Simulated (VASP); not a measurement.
**Results of a VASP single-point calculation on BaF₂ (strained fluorite)**

POSCAR

```
Ba F
 1.0000000000000000
     0.0000000000000000    3.0971637718000000    3.0971637718000000
     3.2393235890000001    0.0000000000000000    3.0971637718000000
     3.2393235890000001    3.0971637718000000    0.0000000000000000
 Ba  F
   1   2
Cartesian
  0.0000000000000000  0.0000000000000000  0.0000000000000000
  1.6196617944999998  1.5485818859000002  1.5485818859000005
  4.8589853835000012  4.6457456577000009  4.6457456577000009
```

```
gap between bands v and c : 6.51 eV
least direct gap          : 6.56 eV
```

Band v is the last that the valence electrons fill when counted band by band, and c is the next. Levels in eV from the top of v:

```json
{"point": "Γ", "v−1": "-0.05", "v": "-0.05", "c": "6.51", "c+1": "8.80"}
{"point": "X", "v−1": "-0.24", "v": "-0.07", "c": "7.11", "c+1": "8.85"}
{"point": "K", "v−1": "-0.19", "v": "-0.12", "c": "7.37", "c+1": "9.18"}
{"point": "L", "v−1": "-0.22", "v": "-0.19", "c": "8.74", "c+1": "8.97"}
{"point": "W", "v−1": "-0.21", "v": "-0.10", "c": "7.30", "c+1": "9.69"}
```

Q: Which of these levels of theory gave these results?
A. LDA
B. r²SCAN
C. PBEsol
D. PBE with spin–orbit coupling
E. PBE
F. HSE06
G. PBE0

A: E.

The INCAR was:

```
LREAL = .FALSE.
ISMEAR = -1
NBANDS = 19
IBRION = -1
NSW = 0
ENCUT = 520
PREC = Accurate
EDIFF = 1E-7
LCHARG = .TRUE.
LASPH = .TRUE.
LELF = .TRUE.
LWAVE = .FALSE.
ISIF = 2
GGA = PE
SIGMA = 0.02
NELM = 120
```

Timing: the PBE single point behind this (3 atoms in its input) took 32 s of wall time on one MPI rank of Intel Xeon 6975P-C. The command was `mpirun -np 1 vasp_std`. The host was shared with other jobs.
